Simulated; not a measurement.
## Structures of Ta3Si: which is lowest?

Plane-wave DFT with scalar-relativistic PAW potentials, cutoff 420 eV, Γ-centred meshes chosen by cell and gap, Gaussian smearing with energies taken to zero width. Every cell was relaxed (cell and atoms) in a run of its own, within the symmetry of its start. Functional: PBE.

Relaxed structures (starts from databases or built by putting these elements on another compound's sites):
A. Pm-3m, 4 atoms in the computed cell, a = 4.079 Å; sites (symmetry × multiplicity) Ta 4/mm.m × 3, Si m-3m × 1; start: built
B. I4/mmm, 4 atoms in the computed cell, a = 3.918 Å, c = 8.907 Å; sites (symmetry × multiplicity) Ta -4m2 × 4 + 4/mmm × 2, Si 4/mmm × 2; start: built
C. Pm-3n, 8 atoms in the computed cell, a = 5.125 Å; sites (symmetry × multiplicity) Ta -4m.2 × 6, Si m-3. × 2; start: built
D. R-3, 8 atoms in the computed cell, a = 5.546 Å, c = 16.801 Å; sites (symmetry × multiplicity) Ta 1 × 18, Si 3. × 6; start: built

Question: Rank them by energy. Could pressure change the order?

Answer:
```csv
structure,group,E − E(lowest) (meV/atom),V (Å³/atom),gap on mesh (eV)
C,Pm-3n,0.0,16.82,0.00
A,Pm-3m,110,16.96,0.00
B,I4/mmm,184,17.09,0.00
D,R-3,465,18.65,0.00
```

C is lowest, 110 meV/atom under A. The lowest is also the densest of these, so pressure wouldn't bring one of the others in at first order. Other structures may lie lower than all of these, and vibrations aren't counted.

Spin-orbit coupling is left out, which matters for the bands of heavy elements.

Cost: 4 timed runs behind this (PBE cell relaxation; inputs of 4 to 8 atoms) needed 26 s to 3.3 min of wall time each, on one thread (processor not recorded). The program was a development build.
